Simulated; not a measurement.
The calculation used an electronic-structure code, DFT PBE, scalar-relativistic, plane waves, PAW. Settings: cutoff 420 eV, Γ-centred meshes spaced at most about 0.3 Å⁻¹, and about 0.25 Å⁻¹ or finer for metals (2π included), Gaussian smearing. No spin polarisation in the final relaxations.

Temperature and zero-point effects are left out.

Two forms of InTeO2 were relaxed alike.

A.

```xyz
4
Lattice="3.4893 0.0000 0.0000 0.0000 3.4893 0.0000 0.0000 0.0000 5.3998" Properties=species:S:1:pos:R:3 pbc="T T T"
In    1.7447    1.7447    2.6999
Te    0.0000    0.0000    0.0000
O     0.0000    0.0000    2.6999
O     1.7447    1.7447    0.0000
```

B.

```xyz
4
Lattice="4.3498 0.0000 0.0000 0.0000 4.3498 0.0000 0.0000 0.0000 3.1686" Properties=species:S:1:pos:R:3 pbc="T T T"
In    0.0000    0.0000    0.0000
Te    2.1749    2.1749    0.0000
O     0.0000    2.1749    1.5843
O     2.1749    0.0000    1.5843
```

Question: Which form is favoured at zero pressure, and by what margin per atom?

Answer: A is lower, by 0.32 eV/atom. A has space group P4/mmm (No. 123), 16.4 Å³/atom and no gap on its mesh; B has space group P4/mmm (No. 123), 15.0 Å³/atom and no gap. Counting O or Te atoms around In (for each partner element, those within 1.25 times its shortest distance or 1.15 times the sum of covalent radii, where it is the nearest in units of that sum or under 1.3; a plus sign parts groups by distance over the sum of covalent radii; the shortest distance is added where it exceeds 1.18 times the sum of covalent radii), A has In 6 from 2.5 Å and B has In 4+8. The lower one is the more open, so pressure narrows the difference. Both come from invented guesses. A third cell relaxed alike, in Pmmm, lies 209 meV/atom below the lower of the two.

These runs have no spin–orbit coupling, which can matter for Te. In P4/mmm at 16.4 Å³/atom, P4/mmm at 15.0 Å³/atom an odd number of electrons in the primitive cell allows no gap without spin; a larger cell or a magnetic state could open one. A magnetic state wasn't ruled out in cells without spin, among them P4/mmm at 16.4 Å³/atom, P4/mmm at 15.0 Å³/atom. Cells relaxed within their symmetry can be saddle points.

Time and hardware: 3 of the runs behind this (PBE cell relaxation; inputs of 4 atoms) needed 1.7 to 8 min of wall time each, on one thread of Intel Xeon at 2.5 GHz (Skylake/Cascade Lake). Launch command: `dft run input.yaml --threads 1 --pin off --max-ram 2560MiB --backend cpu --events-out ev --progress --plain --runs-dir out`. The hosts were shared, and the program was a development build.
